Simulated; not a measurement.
Input

```yaml
crystal:
  lattice:
    - [2.5508940649, 0.0, 0.0]
    - [0.0, 2.5508940649, 0.0]
    - [0.0, 0.0, 2.5508940649]
  atoms:
    - { symbol: Rh, position: [0.0, 0.0, 0.0] }
hamiltonian:
  xc: revpbe
  pseudopotentials:
    kind: paw
    paw:
      Rh: "pseudopotentials/Rh.paw"
basis:
  ecutwfc: 420
  fft_grid_basis: typed
kpoints:
  mp_grid: { grid: [20, 20, 20], shift: [0, 0, 0] }
magnetization:
  spin_polarized: false
scf:
  occupations: { method: fermi_dirac, width: 0.1 }
output:
  write_density: true
  write_potential: true
  elf: true
  volumetric_format: npy
```

and its output:

```
Engine: dft, aarch64-unknown-linux-gnu
Pseudopotentials: kind: paw
Pseudopotential: Rh, paw, valence charge 17, recommended cutoff 420 eV (normal) 
Functional definition: revPBE
  parameter kappa = 1.245
  parameter beta = 0.06672455060314922
  exchange = pbe_x(kappa = kappa, mu = beta*pi^2/3)
  correlation = pbe_c(beta = beta)
Crystal: 1 atoms, lattice volume = 16.599 Å³
Basis set: ecut = 420 eV, 341 PW (Γ)
Bands: 13, of which v1, the nominal top of the filled ones, is band 9 counted from 1 (8 counted from 0)
Symmetry: 48 space group operations
Space group: Pm-3m (ITA 221), of the structure as read, at distance tolerance 2.6e-5 Å
k-points: 286 of 8000
Non-local potential: Rh, projectors of the file, l = 0: 3, l = 1: 2, l = 2: 2, l = 3: 1
PAW form: soft (Blöchl's): semilocal exchange-correlation on the pseudo side does not see the compensation charge
PAW frozen core: Rh, regenerated for the run's functional, and the local potential with it (the file was generated under x = pbe(κ = 0.804, μ = 0.2195149727645171), c = pbe(β = 0.06672455060314922))
PAW one-centre angular grid: Rh, 590 points (default); XC on 64 Gauss nodes
Initial density: superposition of atomic densities (neutral atoms: chi_scale 0, normalization atom), corrected by the library's trained network
Initial wavefunctions: pseudopotential atomic-orbital guess
Functional: x = revpbe(κ = 1.245, μ = 0.2195149727645171), c = pbe(β = 0.06672455060314922)
SCF iter   1: F=—  HF=-6407.476783 eV  |F-HF|=—  |Δ(HF+E_count)|=         —  Δρ=8.07e-3  dr2=1.02e-2  ethr=1.77e-3  ⟨swp⟩=4.8  Hψ=19974  notcnv=0
SCF iter   2: F=—  HF=-6407.474975 eV  |F-HF|=—  |Δ(HF+E_count)|=   1.81e-3  Δρ=3.22e-3  dr2=1.38e-3  ethr=6.03e-5  ⟨swp⟩=1.0  Hψ=6008  notcnv=0
SCF iter   3: F=—  HF=-6407.474878 eV  |F-HF|=—  |Δ(HF+E_count)|=   9.76e-5  Δρ=7.32e-4  dr2=3.02e-5  ethr=8.11e-6  ⟨swp⟩=2.3  Hψ=4834  notcnv=0
SCF iter   4: F=—  HF=-6407.474914 eV  |F-HF|=—  |Δ(HF+E_count)|=   3.65e-5  Δρ=6.70e-5  dr2=6.15e-7  ethr=1.78e-7  ⟨swp⟩=2.2  Hψ=5417  notcnv=0
iter 5 did not close the SCF: its close was put off for the readings that it lacked (scf_convergence_deferred on its scf_iter line)
SCF iter   5: F=-6407.474914 eV  HF=-6407.474914 eV  |F-HF|=1.17e-8  |Δ(HF+E_count)|=   1.28e-7  Δρ=1.11e-5  dr2=1.85e-8  ethr=3.62e-9  ⟨swp⟩=2.0  Hψ=4982  notcnv=0
SCF iter   6: F=-6407.474914 eV  HF=-6407.474914 eV  |F-HF|=9.00e-11  |Δ(HF+E_count)|=   3.00e-9  Δρ=1.02e-6  dr2=1.45e-10  ethr=1.09e-10  ⟨swp⟩=1.0  Hψ=10387  notcnv=0
SCF 1 converged in 6 iterations: F = -6407.474914 eV  dr2 = 1.45e-10
SCF converged after 6 iterations
Free energy (F): -6407.474914 eV
Harris-Foulkes:  -6407.474914 eV  (|F-HF|=9.00e-11)
Internal energy: -6407.415104 eV  (E = F + TS)
E sigma→0 (E₀):  -6407.445009 eV
Entropy (-TS):   -0.059811 eV (-59.811 meV/atom)
Fermi energy:    17.684379 eV
--- Per-component energies (eV) ---
  E_band       = -156.441870
  E_kinetic    = 572.794122
  E_local      = -1880.111701  (includes V_loc(G=0)·N_el)
  E_nonlocal   = 356.748412
  E_hartree    = 671.671753
  E_xc         = -220.835597
  E_vxc        = -276.811904  (∫ρ·V_xc dr)
  E_paw        = -3593.241871  (= ΣΔE_a)
  E_vpaw       = -272.404648  (= ΣTr[D̂ρ^β])
  E_aug_tail   = 0.000936  (compensation charges beyond the density's cutoff)
  E_ewald      = -2314.366295
  E_core_change = -0.074863  (= ΣΔE_core)
  E_smearing   = -0.059811  (= −TS)
  E_closure    = 0.000000  (closes the sum)
  Σ components = -6407.474914   (vs F -6407.474914, Δ=0.00e0)
--- Band table (eV; the first three rows and the last of 286) ---
  k-point 0: bands = ["-60.7230", "-28.2640", "-28.2640", "-28.2640", "11.1013", "12.7524", "12.7524", "18.4025", "18.4025", "18.4025", "34.3140", "34.3140", "34.3140"]
  k-point 1: bands = ["-60.7212", "-28.2807", "-28.2626", "-28.2626", "11.1726", "12.7662", "12.8157", "18.3430", "18.3430", "18.4071", "33.7937", "34.4372", "34.4372"]
  k-point 2: bands = ["-60.7160", "-28.3290", "-28.2586", "-28.2586", "11.3746", "12.8065", "13.0112", "18.1740", "18.1740", "18.4206", "32.5822", "34.7948", "34.7948"]
  k-point 285: bands = ["-60.5070", "-28.7684", "-28.7684", "-28.7684", "13.4085", "13.4085", "13.4085", "20.0348", "20.0348", "27.8912", "29.5969", "29.5969", "29.5969"]
```

Run time: the run behind this took 1.9 s of wall time on 2 threads (processor not recorded). The program was a development build.
